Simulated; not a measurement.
Theory: DFT PBE, scalar-relativistic, plane waves, PAW. All cells share a 420 eV cutoff and Γ-centred k meshes spaced at most about 0.3 Å⁻¹ (about 0.25 or finer for metals, 2π included). No spin polarisation.

These are static total energies at zero pressure.

Two forms of ScTl3SbBr3 were relaxed alike.

A.

```xyz
8
Lattice="4.0693 -5.7820 0.0000 4.0693 5.7820 0.0000 0.0000 0.0000 6.0116" Properties=species:S:1:pos:R:3 pbc="T T T"
Sc    4.0693    0.0000    3.0058
Tl    2.0347    2.8910    0.0000
Tl    2.0347   -2.8910    0.0000
Tl    0.0000    0.0000    3.0058
Sb    4.0693    0.0000    0.0000
Br    4.0693   -2.6048    3.0058
Br    4.0693    2.6048    3.0058
Br    0.0000    0.0000    0.0000
```

B.

```xyz
8
Lattice="4.2073 0.0000 0.0000 0.0000 4.2073 0.0000 0.0000 0.0000 16.0631" Properties=species:S:1:pos:R:3 pbc="T T T"
Sc    0.0000    0.0000    0.0000
Tl    0.0000    0.0000    3.2764
Tl    2.1037    2.1037    8.0316
Tl    0.0000    0.0000   12.7868
Sb    2.1037    2.1037    0.0000
Br    2.1037    2.1037    4.4938
Br    0.0000    0.0000    8.0316
Br    2.1037    2.1037   11.5694
```

**Question.** Which is lower in energy, and by how much?

**Answer.** B is lower, by 42 meV/atom. A has space group Cmmm (No. 65), 35.4 Å³/atom and no gap on its mesh; B has space group P4/mmm (No. 123), 35.5 Å³/atom and no gap. The shortest distance is 2.60 Å (Sc–Br) in A and 2.98 Å (Sc–Sb and Tl–Br) in B. In A, around Sc lie 2 Br at 2.60 Å and 2 Sb at 3.01 Å; around Tl on a site of symmetry 2/m lie 2 Sb at 3.54 Å, 6 Br at 3.54–3.64 Å and 2 Tl at 4.07 Å; around Sb lie 2 Sc at 3.01 Å and 4 Tl at 3.54 Å; Br on a site of symmetry m2m is surrounded by 1 Sc at 2.60 Å, 1 Tl at 3.18 Å and 4 Tl at 3.64 Å; 2 more sites not described. In B, around Sc lie 4 Sb at 2.98 Å and 2 Tl at 3.28 Å; Tl on a site of symmetry 4mm has 4 Br at 3.21 Å and 1 Sc at 3.28 Å; Sb has 4 Sc at 2.98 Å; Br on a site of symmetry 4mm has 4 Tl at 3.21 Å and 1 Tl at 3.54 Å; 2 more sites not described. Both come from invented guesses. The lowest form computed isn't among them: it has space group P4/mmm (No. 123), 37.3 Å³/atom and lies 176 meV/atom below the best shown.

Spin–orbit coupling, which can matter for Sb and Tl, is left out. Cells relaxed within their symmetry can be saddle points. Some candidate types were left out of the draw beforehand, so a known form may be missing.
